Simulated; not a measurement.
**4 guesses for Ta3Ge and where they end**

Computed with DFT PBE, scalar-relativistic, plane waves, PAW. All cells share a 420 eV cutoff and Γ-centred k meshes spaced at most about 0.3 Å⁻¹ (about 0.25 or finer for metals, 2π included). No spin polarisation in the final relaxations.

Each guess was relaxed in cell and atoms at zero pressure, within the symmetry of its start. Temperature and zero-point effects are left out. Coordination counts Ta atoms around Ge (those within 1.25 times the shortest such distance or 1.15 times the sum of covalent radii; a plus sign parts nearer from farther groups).

```json
{"guess": "1", "made from": "EuCd3 type", "start group": "Fm-3m", "V start (Å³/atom)": "16.6", "end group": "Fm-3m (BiF3 (D0_3))", "V end (Å³/atom)": "17.4", "coordination at the end": "Ge 8+6", "gap on mesh (eV)": "0", "E over the lowest end (meV/atom)": "280"}
{"guess": "2", "made from": "V3Rh type", "start group": "Pm-3n", "V start (Å³/atom)": "17.1", "end group": "Pm-3n (A15)", "V end (Å³/atom)": "17.3", "coordination at the end": "Ge 12", "gap on mesh (eV)": "0", "E over the lowest end (meV/atom)": "23"}
{"guess": "3", "made from": "LuIn3 type", "start group": "Pm-3m", "V start (Å³/atom)": "16.6", "end group": "?", "V end (Å³/atom)": "?", "coordination at the end": "?", "gap on mesh (eV)": "?", "E over the lowest end (meV/atom)": "?"}
{"guess": "4", "made from": "random cell", "start group": "P4/mmm", "V start (Å³/atom)": "20.4", "end group": "P4/mmm", "V end (Å³/atom)": "17.4", "coordination at the end": "Ge 10", "gap on mesh (eV)": "0", "E over the lowest end (meV/atom)": "0"}
```

Guess 3 as it starts:

```yaml
crystal:
  lattice:
    - [4.05184, 0.00000, 0.00000]
    - [0.00000, 4.05184, 0.00000]
    - [0.00000, 0.00000, 4.05184]
  atoms:
    - { symbol: Ta, position: [0.50000, 0.00000, 0.50000] }
    - { symbol: Ta, position: [0.00000, 0.50000, 0.50000] }
    - { symbol: Ta, position: [0.50000, 0.50000, 0.00000] }
    - { symbol: Ge, position: [0.00000, 0.00000, 0.00000] }
```

Task: Fill in the missing row: what does this guess relax into, and where does it rank?

Result: It ends in the Cu3Au (L1_2) type, space group Pm-3m (No. 221), with a = 4.111 Å, 17.4 Å³/atom and no gap. It lies 106 meV/atom over the lowest end, above guess 2 and below guess 1. Counting Ta atoms around Ge, this end has Ge 12 and the lowest (guess 4) has Ge 10.

```
Ta Ge
1.0
     4.11069    0.00000    0.00000
     0.00000    4.11069    0.00000
     0.00000    0.00000    4.11069
Ta Ge
3 1
Cartesian
  2.0553 0.0000 2.0553
  0.0000 2.0553 2.0553
  2.0553 2.0553 0.0000
  0.0000 0.0000 0.0000
```

Energies over the elements count from the elements' standard structures at the same level, with no fitted energy shifts.

Task: Is the lowest end bound against the elements?

Result: Yes: its formation energy is −0.18 eV/atom. A negative formation energy is needed for stability but isn't enough: competing phases decide.

Spin–orbit coupling, which can matter for Ta, is left out. With atoms moved at random, P4/mmm and Pm-3n came back. Other cells relaxed within their symmetry can be saddle points. A lower structure may well exist outside this small set. Some structure types and database cells were kept out of the candidates from the start, so a known form may be missing.

Timing: 4 of the runs behind this (PBE cell relaxation; inputs of 4 to 8 atoms) took 38 s to 1.8 min of wall time each, on one thread of Arm Neoverse V2. Launch command: `dft run input.yaml --threads 1 --pin off --max-ram 2560MiB --backend cpu --events-out ev --progress --plain --runs-dir out`. The hosts were shared, so the times are rough. The program was a development build.
